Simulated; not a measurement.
**How an unstable SiSn2 structure lowers its energy**

These are results of DFT PBE, scalar-relativistic, plane waves, PAW, not measurements. Settings: cutoff 420 eV, Γ-centred meshes no coarser than 0.19 Å⁻¹ for metals and 0.3 Å⁻¹ for insulators (2π included), Gaussian smearing.

The start was the AlB2 type (P6/mmm, No. 191), relaxed within its symmetry. A cell of 6 atoms (2 times the primitive one) was then disturbed at random, relaxed without symmetry and relaxed once more on a fine mesh. For metals, differences of a few meV/atom aren't resolved.

Before:

```
Si Sn
1.0
     5.28045    0.00000    0.00000
    -2.64023    4.57301    0.00000
     0.00000    0.00000    3.01771
Si Sn
1 2
Direct
  0.00000 0.00000 0.00000
  0.33333 0.66667 0.50000
  0.66667 0.33333 0.50000
```

After:

```
Si Sn
1.0
     4.29729    0.00000    0.00000
     0.00000    6.48548    0.00000
    -1.89977    0.00000    5.53236
Si Sn
2 4
Direct
  0.99377 0.81518 0.00370
  0.99377 0.18482 0.00370
  0.57913 0.00000 0.35474
  0.75337 0.50000 0.23364
  0.33938 0.27068 0.70266
  0.33938 0.72932 0.70266
```

**Question.** Is this a distortion of the same structure or a reconstruction, and what lowers the energy?

**Answer.** A reconstruction, from P6/mmm (No. 191) to Pm (No. 6). Each Sn has on average 6 Sn contacts in place of 5, longer on average (3.04 → 3.38 Å); Si–Si bonds form, at 2.40 Å; Si–Sn bonds form, at 2.70 Å.

**Question.** What does it gain?

**Answer.** 197 meV/atom, with the volume going from 24.29 to 25.70 Å³/atom. Against the elements the energy goes from 0.46 to 0.27 eV/atom, so the compound stays hypothetical.

Cost: 4 runs of about 20 core-minutes in all, on Intel Xeon 6975P-C (Granite Rapids) (shared hosts).